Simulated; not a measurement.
Method: DFT PBE, scalar-relativistic, plane waves, PAW, and for the lanthanide a 4f-in-core norm-conserving potential. All cells share a 770 eV cutoff and Γ-centred k meshes spaced at most about 0.3 Å⁻¹ (about 0.25 or finer for metals, 2π included). No spin polarisation.

Each guess is relaxed in cell and atoms at zero pressure, on a coarse mesh first where it starts far from rest and then on a converged one. The steps can't lower the symmetry of the start, but it can rise. Energies are static (0 K, no zero-point motion).

Two unrelaxed guesses for Er₂AlAs₃:

A.

Space group P6/mmm (No. 191). a = 6.119 Å, b = 6.119 Å, c = 4.062 Å, α = 90.00°, β = 90.00°, γ = 120.00°
```
atom  site  symmetry       x       y       z
  Er    2c      -6m2  0.6667  0.3333  0.0000
  Al    1a     6/mmm  0.0000  0.0000  0.0000
  As    3g       mmm  0.0000  0.5000  0.5000
```

B.

Space group P-6m2 (No. 187). a = 4.305 Å, b = 4.305 Å, c = 9.066 Å, α = 90.00°, β = 90.00°, γ = 120.00°
```tsv
atom	site	symmetry	x	y	z
Er	2h	3m.	0.3333	0.6667	0.2462
Al	1e	-6m2	0.6667	0.3333	0.0000
As	1f	-6m2	0.6667	0.3333	0.5000
As	1a	-6m2	0.0000	0.0000	0.0000
As	1b	-6m2	0.0000	0.0000	0.5000
```

Task: Where do they end, and which end is lower?

Result: B ends lower, by 25 meV/atom. A: P6/mmm at 22.0 Å³/atom → P6/mmm at 24.2 Å³/atom; B: P-6m2 at 24.3 Å³/atom → P-6m2 at 21.5 Å³/atom. Counting As atoms around Al and Er (those within 1.25 times the shortest such distance or 1.15 times the sum of covalent radii, 1.27 where that leaves under three; the shortest distance is added where it exceeds 1.18 times the sum of covalent radii), the end of A has Er 6, Al 12 from 3.8 Å and the end of B has Er 9, Al 3. The end of B holds As–As nets (shortest 2.59 Å); in the end of A the shortest As–As distance is 3.09 Å. End of A. Conventional cell: a = 6.189 Å, c = 4.380 Å. Around Er lie 6 As at 2.83 Å, 3 Er at 3.57 Å and 3 Al at 3.57 Å; Al is surrounded by 6 Er at 3.57 Å and 12 As at 3.79 Å; As has 4 Er at 2.83 Å, 4 As at 3.09 Å and 4 Al at 3.79 Å. End of B. Conventional cell: a = 4.485 Å, c = 7.418 Å. Around Er lie 9 As at 3.13–3.24 Å, 3 Al at 3.24 Å, 1 Er at 3.51 Å and 1 Er at 3.91 Å; Al is surrounded by 3 As at 2.59 Å and 6 Er at 3.24 Å; As on its first site is surrounded by 3 As at 2.59 Å and 6 Er at 3.13 Å; 2 more sites not described.

Ends held by symmetry can be saddle points. Neither end is the lowest form computed: that has space group P-4m2 (No. 115) and lies 293 meV/atom below the better end. For metals, differences of a few meV/atom aren't resolved. Some types were kept out of the candidates beforehand, so the set may lack a known form.

The lanthanide is trivalent by construction, without f bands, f moments or other valences.
